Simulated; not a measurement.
input.yaml

```yaml
crystal:
  lattice:
    - [3.4531235836, 0.0, 0.0]
    - [-1.7265617918, 2.9904927458, 0.0]
    - [0.0, 0.0, 11.2133826644]
  atoms:
    - { symbol: Pb, position: [1.0, 1.0, 0.0] }
    - { symbol: Pb, position: [1.0, 1.0, 0.5] }
    - { symbol: Pb, position: [0.3333333333, 0.6666666667, 0.25] }
    - { symbol: Pb, position: [0.6666666667, 0.3333333333, 0.75] }
hamiltonian:
  xc: lda
  pseudopotentials:
    kind: paw
    paw:
      Pb: "pseudopotentials/Pb.paw"
basis:
  ecutwfc: 420
  fft_grid_basis: typed
kpoints:
  mp_grid: { grid: [14, 14, 4], shift: [0, 0, 0] }
magnetization:
  spin_polarized: false
scf:
  occupations: { method: fermi_dirac, width: 0.1 }
```

Output

```
Warning: the record states the generating functional pbe (its physics header spells it `PBE`), which answers neither for hamiltonian.xc's functional nor for the lda family's — results may be inconsistent (PPs are generated against a specific XC)
Engine: dft, aarch64-unknown-linux-gnu
Pseudopotentials: kind: paw
Pseudopotential: Pb, paw, valence charge 14, recommended cutoff 420 eV (normal) 
Functional definition: SPW92
  exchange = slater_x
  correlation = pw_c
Crystal: 4 atoms, lattice volume = 115.795 Å³
Basis set: ecut = 420 eV, 2233 PW (Γ)
Bands: 32, of which v1, the nominal top of the filled ones, is band 28 counted from 1 (27 counted from 0)
Symmetry: 24 space group operations
Space group: P63/mmc (ITA 194), of the structure as read, at distance tolerance 4.9e-5 Å
k-points: 72 of 784
Non-local potential: Pb, projectors of the file, l = 0: 2, l = 1: 2, l = 2: 2, l = 3: 2
PAW form: soft (Blöchl's): semilocal exchange-correlation on the pseudo side does not see the compensation charge
PAW frozen core: Pb, regenerated for the run's functional, and the local potential with it (the file was generated under x = pbe(κ = 0.804, μ = 0.2195149727645171), c = pbe(β = 0.06672455060314922))
PAW one-centre angular grid: Pb, 590 points (default); XC on 64 Gauss nodes
Initial density: superposition of atomic densities (neutral atoms: chi_scale 0, normalization atom), corrected by the library's trained network
Initial wavefunctions: pseudopotential atomic-orbital guess
Functional: x = slater, c = lda
SCF iter   1: F=—  HF=-46409.450656 eV  |F-HF|=—  |Δ(HF+E_count)|=         —  Δρ=5.31e-3  dr2=1.94e-2  ethr=1.77e-3  ⟨swp⟩=8.7  Hψ=23954  notcnv=0  defer=2
automatic band count: the SCF goes on with 36 bands, as 32 were too few: the levels above may hold too much charge
SCF iter   2: F=—  HF=-46409.446630 eV  |F-HF|=—  |Δ(HF+E_count)|=   4.03e-3  Δρ=2.66e-3  dr2=5.15e-3  ethr=3.46e-5  ⟨swp⟩=1.9  Hψ=4417  notcnv=0  defer=4
SCF iter   3: F=—  HF=-46409.444898 eV  |F-HF|=—  |Δ(HF+E_count)|=   1.73e-3  Δρ=2.62e-4  dr2=1.74e-4  ethr=9.20e-6  ⟨swp⟩=2.0  Hψ=3952  notcnv=0  defer=4
SCF iter   4: F=—  HF=-46409.444897 eV  |F-HF|=—  |Δ(HF+E_count)|=   1.78e-6  Δρ=7.41e-5  dr2=1.31e-5  ethr=3.11e-7  ⟨swp⟩=2.0  Hψ=3073  notcnv=0  defer=4
SCF iter   5: F=—  HF=-46409.444892 eV  |F-HF|=—  |Δ(HF+E_count)|=   4.36e-6  Δρ=1.51e-5  dr2=4.74e-7  ethr=2.35e-8  ⟨swp⟩=1.7  Hψ=2592  notcnv=0  defer=4
SCF iter   6: F=-46409.444892 eV  HF=-46409.444892 eV  |F-HF|=1.13e-8  |Δ(HF+E_count)|=   1.23e-8  Δρ=4.36e-6  dr2=2.48e-8  ethr=1.79e-10  ⟨swp⟩=3.0  Hψ=5526  notcnv=0
SCF 1 converged in 6 iterations: F = -46409.444892 eV  dr2 = 2.48e-8
SCF converged after 6 iterations
Free energy (F): -46409.444892 eV
Harris-Foulkes:  -46409.444892 eV  (|F-HF|=1.13e-8)
Internal energy: -46409.392852 eV  (E = F + TS)
E sigma→0 (E₀):  -46409.418872 eV
Entropy (-TS):   -0.052040 eV (-13.010 meV/atom)
Fermi energy:    11.321031 eV
--- Per-component energies (eV) ---
  E_band       = -127.150002
  E_kinetic    = 1161.372788
  E_local      = -3953.630225  (includes V_loc(G=0)·N_el)
  E_nonlocal   = 1414.564928
  E_hartree    = 1566.821944
  E_xc         = -878.748141
  E_vxc        = -536.908368  (∫ρ·V_xc dr)
  E_paw        = -40409.936228  (= ΣΔE_a)
  E_vpaw       = -1346.198435  (= ΣTr[D̂ρ^β])
  E_aug_tail   = 0.000173  (compensation charges beyond the density's cutoff)
  E_ewald      = -5309.527236
  E_core_change = -0.310854  (= ΣΔE_core)
  E_smearing   = -0.052040  (= −TS)
  E_closure    = -0.000000  (closes the sum)
  Σ components = -46409.444892   (vs F -46409.444892, Δ=0.00e0)
```

Command:

```sh
dft run input.yaml --threads 2 --pin off --max-ram 5120MiB --backend cpu --events-out ev --progress --plain --runs-dir out
```

On 2 threads of Arm Neoverse N1 (shared host) this took about 12 s of wall time and 23 s of CPU time.
